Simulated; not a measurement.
Equation of state of palladium, dhcp

Theory: DFT, r2SCAN, plane waves (500 eV) with PAW, scalar-relativistic. (PAW data from PBE, frozen cores regenerated.)

The cell is scaled uniformly from the relaxed one, with fractional coordinates and shape fixed. Energies are extrapolated to zero smearing, pressures are those at the given smearing. Magnetic state: spin not included.

| V (Å³/atom) | E − E₀ (meV/atom) | P (GPa) |
| --- | --- | --- |
| 13.184 | 157.0 | 33.00 |
| 13.783 | 62.2 | 19.05 |
| 14.383 | 13.4 | 8.27 |
| 14.982 | 0.0 | -0.05 |
| 15.581 | 13.9 | -6.44 |
| 16.181 | 48.8 | -11.33 |
| 16.780 | 99.5 | -15.04 |

Question: Fit a third-order Birch-Murnaghan equation.

Answer: V₀ = 14.95 Å³/atom, B₀ = 183 GPa, B₀′ = 5.6.

Cost: 7 timed runs behind this (r2SCAN equation of state) needed 25 to 47 s of wall time each (median 32 s), on one thread of Intel Xeon Platinum 8259CL (Skylake/Cascade Lake). Shared hosts; development build.
